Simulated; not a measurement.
All numbers below come from DFT PBE, scalar-relativistic, plane waves, PAW. Settings: cutoff 420 eV, Γ-centred meshes spaced at most about 0.3 Å⁻¹, and about 0.25 Å⁻¹ or finer for metals (2π included), Gaussian smearing. No spin polarisation.

All energies are static (0 K, no zero-point motion).

Two forms of ZnSn2N3 were relaxed alike.

A.

```
Zn Sn N
1.0
     1.67475    0.96692    8.25521
    -1.67475    0.96692    8.25521
     0.00000   -1.93383    8.25521
Zn Sn N
1 2 3
Direct
  0.12741 0.12741 0.12741
  0.57931 0.57931 0.57931
  0.36210 0.36210 0.36210
  0.97400 0.97400 0.97400
  0.20667 0.20667 0.20667
  0.75077 0.75077 0.75077
```

B.

```
Zn Sn N
1.0
     3.32064    0.00000    0.00000
     0.32161    5.46688    0.00000
     1.28194    0.34087    9.69558
Zn Sn N
2 4 6
Direct
  0.42784 0.47403 0.49452
  0.82336 0.03841 0.99181
  0.65430 0.93368 0.30696
  0.36950 0.43412 0.83480
  0.24305 0.50826 0.14985
  0.96250 0.94869 0.62652
  0.50731 0.11784 0.50311
  0.73362 0.75155 0.10570
  0.76286 0.24592 0.17164
  0.45487 0.68055 0.65946
  0.15759 0.68956 0.35495
  0.90321 0.17740 0.80068
```

Task: Which would you expect to be lower, and how large is the difference?

Result: B is lower, by 91 meV/atom. A has space group R3m (No. 160), 13.4 Å³/atom and no gap on its mesh; B has space group P1 (No. 1), 14.7 Å³/atom and a gap of 0.23 eV. Counting N atoms around Sn and Zn (those within 1.25 times the shortest such distance or 1.15 times the sum of covalent radii; a plus sign parts nearer from farther groups; a slash parts the counts of unlike sites), A has Zn 1+3, Sn 3+3/6 and B has Zn 3, Sn 3/5. The lower one is the more open, so pressure narrows the difference. Even the lower one lies +0.28 eV/atom against the reference forms of the elements (uncorrected), so neither is stable at this level. In A, Zn has 1 N at 1.96 Å and 3 N at 2.21 Å; around Sn on its first site lie 3 N at 2.16 Å and 3 N at 2.46 Å; around N on its first site lie 6 Sn at 2.36–2.46 Å; 3 more sites not described. In B, Zn on its first site has 3 N at 1.95–2.03 Å; Sn on its first site is surrounded by 5 N at 2.14–2.22 Å; around N on its first site lie 1 Zn at 1.95 Å and 3 Sn at 2.19–2.26 Å; 9 more sites not described. Origin: A, invented; B, invented, then shaken at random and relaxed again. The lowest form computed isn't among them: it has Zn and Sn ordered on zinc blende sites, space group Imm2 (No. 44), 15.1 Å³/atom and lies 39 meV/atom below the best shown.

Kohn–Sham gaps at this level usually fall short of measured ones. In R3m an odd number of electrons in the primitive cell allows no gap without spin; a larger cell or a magnetic state could open one. Cells relaxed within their symmetry can be saddle points. Some types were kept out of the candidates beforehand, so the set may lack a known form.

B is lower by 91 meV/atom, and electron counting suggests why. With Zn(II) and nitride ions, tin must average a half-integer charge between Sn(II) and Sn(IV). The single formula unit in A can't meet this with closed-shell ions, whereas the doubled cell of B can hold three Sn(IV) and one Sn(II). Its small gap and its unlike Sn sites, one kind with only three N neighbours, fit such a disproportionation, with a 5s lone pair probably filling the open side of Sn(II). Zn also keeps short, covalent bonds in B, while A stretches many of its contacts to reach a denser packing. The energy difference doesn't separate these two contributions.

The still lower zinc blende arrangement suggests that tetrahedral bonding can outweigh this charge ordering, although it leaves one electron per formula unit beyond the octet count. The positive energy against the elements reflects largely the strong triple bond of N₂, and doesn't by itself exclude a metastable nitride made from more reactive nitrogen.
